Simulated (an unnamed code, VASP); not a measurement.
**GaAs5 in VASP and in the unnamed code**

File INCAR:

```
PREC = Accurate
ENCUT = 600
EDIFF = 1E-6
ISMEAR = 0
SIGMA = 0.1
LREAL = False
LASPH = True
NELM = 100
ALGO = Normal
ISIF = 3
LWAVE = False
LCHARG = False
GGA = PE
IBRION = 2
NSW = 90
EDIFFG = -0.04
```

Contents of KPOINTS:

```
regular mesh
0
Gamma
  3 3 4
```

Contents of POSCAR:

```
GaAs5
1.0
    6.1323563300      0.0000000000      0.0000000000
   -3.0661781600      5.3107763700      0.0000000000
    0.0000000000      0.0000000000      5.6193916900
Ga As
1 5
Direct
    0.0000000000      0.0000000000      0.5000000000
    0.0000000000      0.6575431800      0.0000000000
    0.3333333300      0.6666666700      0.5000000000
    0.6575431800      0.0000000000      0.0000000000
    0.6666666700      0.3333333300      0.5000000000
    0.3424568200      0.3424568200      0.0000000000
```

Input for the unnamed code:

```yaml
crystal:
  lattice:
    - [6.13235633, 0.0, 0.0]
    - [-3.06617816, 5.31077637, 0.0]
    - [0.0, 0.0, 5.61939169]
  atoms:
    - { symbol: Ga, position: [0.0, 0.0, 0.5] }
    - { symbol: As, position: [0.0, 0.65754318, 0.0] }
    - { symbol: As, position: [0.33333333, 0.66666667, 0.5] }
    - { symbol: As, position: [0.65754318, 0.0, 0.0] }
    - { symbol: As, position: [0.66666667, 0.33333333, 0.5] }
    - { symbol: As, position: [0.34245682, 0.34245682, 0.0] }
basis:
  ecutwfc: 420
kpoints:
  mp_grid: { grid: [3, 3, 4] }
hamiltonian:
  xc: pbe
scf:
  occupations: { method: gaussian, width: 0.1 }
  lower_state_search: "off"
output:
  forces: true
  stress: true
  eigenvalues: true
relax:
  adjacent_minimum: "off"
  f_tol: 0.04
  max_steps: 70
  cell: { stress_tol: 0.4 }
```

Change from the starting cell: species swapped into the Mg5Sc type (P-62m, No. 189).

Alike in both runs: task relaxation of cell and atoms; functional PBE; k mesh 3 × 3 × 4; occupations gaussian, width 0.1 eV; no spin polarisation.

|  | VASP | unnamed code |
| --- | --- | --- |
| version | VASP 6.6.1 | unnamed code |
| potentials or method | VASP PAW PBE potentials, release 64 (Ga_d, As) | scalar-relativistic, plane waves, PAW |
| plane-wave cutoff (eV) | 600 | 420 |
| valence electrons in the cell | 38 | 88 |

The unnamed code gave:

| Quantity | Value |
| --- | --- |
| gap on the k mesh at the Fermi level, each at its own relaxed structure (eV) | none |
| relaxed volume (Å³/atom) | 19.50 |
| relaxed cell length with the largest relative difference (Å) | 5.224 |
| energy change over the relaxation (meV/atom) | -668 |

Which values does VASP return?

gap on the k mesh at the Fermi level, each at its own relaxed structure (eV): none; relaxed volume (Å³/atom): 20.31; relaxed cell length with the largest relative difference (Å): 5.331; energy change over the relaxation (meV/atom): -713.

A gap of «none» marks a metal or a gap that the smearing closes. The two sets of potentials don't hold the same shells in valence.

Caveats: the k mesh is coarse (spacing up to 0.39 Å⁻¹), so the values aren't converged; the volume moved by over 15 % (VASP).

Time and hardware:

|  | VASP | unnamed code |
| --- | --- | --- |
| wall time | not given | 83 s |
| run on | 1 core | 1 thread |
| processor | Intel Xeon Platinum 8559C (Emerald Rapids) | Intel Xeon Platinum 8259CL (Skylake/Cascade Lake) |
| launch command | `mpirun -np 1 vasp_std > vasp.out` | `dft run input.yaml --threads 1 --pin off --max-ram 2560MiB --backend cpu --events-out ev --progress --plain --runs-dir out` |

Each run was timed once on a host shared with other jobs, which can slow it. The unnamed code's time covers its whole relaxation, of 10 steps. The unnamed code was a development build.
